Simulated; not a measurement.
**Cold compression of SrN₂**

```xyz
3
Lattice="-1.9086 1.9086 3.1349 1.9086 -1.9086 3.1349 1.9086 1.9086 -3.1349" Properties=species:S:1:pos:R:3 pbc="T T T"
Sr    0.0000    0.0000    0.0000
N     0.0000    0.0000    3.7598
N     0.0000    0.0000    2.5101
```

The base volume is that of a database entry, with shape and atoms relaxed on PAW files at held volume, so it needn't be at zero pressure; the structure needn't be the stable phase, at rest or compressed.

Its volume is scaled, and at each volume shape and atoms are relaxed on PAW files; all methods then take that cell.

All numbers are PBE results (scalar-relativistic) from the program, with a Γ-centred 13×13×13 k mesh, Fermi–Dirac smearing of 0.05 eV, no spin polarisation. Methods: LAPW: all electrons, basis error target 1 meV/atom; PAW: frozen-core files, cutoff 420 eV; norm-conserving: pseudopotentials, cutoff 1240 eV.

Energies are extrapolated to zero smearing and count from the unscaled cell; pressure is positive in compression; gaps take the mesh and a band path. No temperature or zero-point motion is included.

The structure type is held throughout; the real material can change phase at far lower pressure.

| V/V0 | V (Å³/atom) | P LAPW (GPa) | ΔE LAPW (eV/atom) | P PAW − LAPW (GPa) | ΔE PAW − LAPW (meV/atom) | space group | shortest distance (Å) |
| --- | --- | --- | --- | --- | --- | --- | --- |
| 1.00 | 15.23 | 1.17 | 0.000 | 0.01 | 0.0 | I4/mmm | 1.250 |
| 0.90 | 13.70 | 10.85 | 0.053 | 0.01 | -0.1 | I4/mmm | 1.246 |
| 0.75 | 11.42 | ? | 0.394 | -0.01 | -0.3 | I4/mmm | 1.235 |
| 0.60 | 9.14 | 119.6 | 1.452 | -0.10 | -1.5 | I4/mmm | 1.214 |

(1) Fill in "P LAPW (GPa)" for the row "0.75".

(2) From the table, what is the rise of the enthalpy H = E + pV up to the last row, and how stiff is the crystal between the last two rows?

(3) At the smallest volume, how far does norm-conserving lie from LAPW in pressure?

Answers

(1) 41.5.

(2) ΔH = 1.452 eV + (119.6 GPa × 9.14 Å³ − 1.17 GPa × 15.23 Å³) × 0.006242 eV/(GPa·Å³) = 8.16 eV/atom, of which pV makes 82 %. The mean bulk modulus there is −ΔP/Δln V = 350 GPa.

(3) norm-conserving: +0.14 GPa, on a LAPW pressure of 119.6 GPa.

Timing: 9 timed runs behind this (inputs of 3 atoms) took 4.2 s to 3 min of wall time each (median 12 s), on one thread of Intel Xeon Platinum 8488C (Sapphire Rapids). Launch command: `dft run input.yaml --threads 1 --pin off --max-ram 3072MiB --backend cpu --events-out ev --progress --plain --runs-dir out`. The hosts were shared with other jobs. The program was a development build.
